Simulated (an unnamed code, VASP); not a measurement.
## One calculation of BaO, two programs

```
Ba O
1.0
     0.00000    2.94336    2.94336
     2.94336    0.00000    2.94336
     2.94336    2.94336    0.00000
Ba O
1 1
Direct
  0.00000 0.00000 0.00000
  0.25000 0.25000 0.25000
```

The cell comes from a database or a generator and needn't be the stable form of this composition.

Alike in both runs: task single point; functional PBEsol; k mesh 6 × 6 × 6; occupations gaussian, width 0.05 eV; no spin polarisation.

|  | VASP | unnamed code |
| --- | --- | --- |
| version | VASP 6.6.1 | unnamed code |
| potentials or method | VASP PAW PBE potentials, release 64 (Ba_sv, O) | scalar-relativistic, plane waves, PAW |
| plane-wave cutoff (eV) | 520 | 420 |
| valence electrons in the cell | 16 | 16 |

```tsv
	VASP	unnamed code	unnamed code less VASP
gap on the k mesh at the Fermi level (eV)	2.25	2.25	-0.001
least direct gap on the mesh (eV)	3.52	3.50	-0.014
pressure (GPa)	1.0	-0.7	-1.68
```

Caveats: the PAW data sets were made with another functional, which shifts forces and pressure a little (VASP); spin-orbit coupling is left out, which moves the levels of the heavy elements. A hybrid or GW would open this gap; PBEsol tends to underestimate it. A k mesh can miss the band edges.

Run times:

|  | VASP | unnamed code |
| --- | --- | --- |
| wall time | not given | 2.8 s |
| run on | 1 core | 1 thread |
| processor | Intel Xeon Platinum 8488C (Sapphire Rapids) | not recorded |
| launch command | `mpirun -np 1 vasp_std > vasp.out` | `dft run input.yaml --threads 1 --pin off --max-ram 1228MiB --backend cpu --events-out ev --progress --plain --runs-dir out` |

Each run was timed once on a shared host, so it is rough. A time includes anything else that the run computed. The unnamed code was a development build.
